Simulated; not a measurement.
Method: DFT PBE, scalar-relativistic, plane waves, PAW. Settings: cutoff 420 eV, Γ-centred meshes spaced at most about 0.3 Å⁻¹, and about 0.25 Å⁻¹ or finer for metals (2π included), Gaussian smearing. No spin polarisation.

These are static total energies at zero pressure.

Compare these two cells of NbTe₇, each relaxed at this level.

A. Space group P6/mmm (No. 191), hexagonal, a = 9.638 Å, c = 5.384 Å. Nb has 2 Te at 2.69 Å and 6 Te at 2.89 Å; Te on a site of symmetry m2m has 2 Te at 2.89 Å and 1 Nb at 2.89 Å; around Te on a site of symmetry 6/mmm lie 2 Nb at 2.69 Å.

B. Space group P4mm (No. 99), tetragonal, a = 9.326 Å, c = 5.381 Å. Nb has 1 Te at 2.59 Å and 5 Te at 2.79–2.81 Å; Te on a site of symmetry m has 1 Te at 2.78 Å and 1 Nb at 2.81 Å; Te on a site of symmetry 2mm is surrounded by 2 Te at 2.78 Å; Te on a site of symmetry 4mm has 1 Nb at 2.59 Å and 1 Nb at 2.79 Å.

**Question.** Which is lower in energy, and by how much?

**Answer.** B is lower, by 72 meV/atom. A has space group P6/mmm (No. 191), 54.1 Å³/atom and no gap on its mesh; B has space group P4mm (No. 99), 58.5 Å³/atom and no gap. Counting Te atoms around Nb (those within 1.25 times the shortest such distance or 1.15 times the sum of covalent radii, 1.27 where that leaves under three), A has Nb 8 and B has Nb 6. A and B both hold Te–Te units of three or more atoms. Even the lower one lies +0.10 eV/atom against the reference forms of the elements (uncorrected), so neither is stable at this level. Both come from invented guesses. The lowest form computed isn't among them: it has space group R3m (No. 160), 36.5 Å³/atom and lies 30 meV/atom below the best shown.

No dispersion correction is applied, so the spacing and binding between layers, chains or molecules are poorly described (P6/mmm), and this can change margins and order among such cells. Spin–orbit coupling, which can matter for Te, is left out. Cells relaxed within their symmetry can be saddle points. Some structure types and database cells were kept out of the candidates from the start, so a known form may be missing.
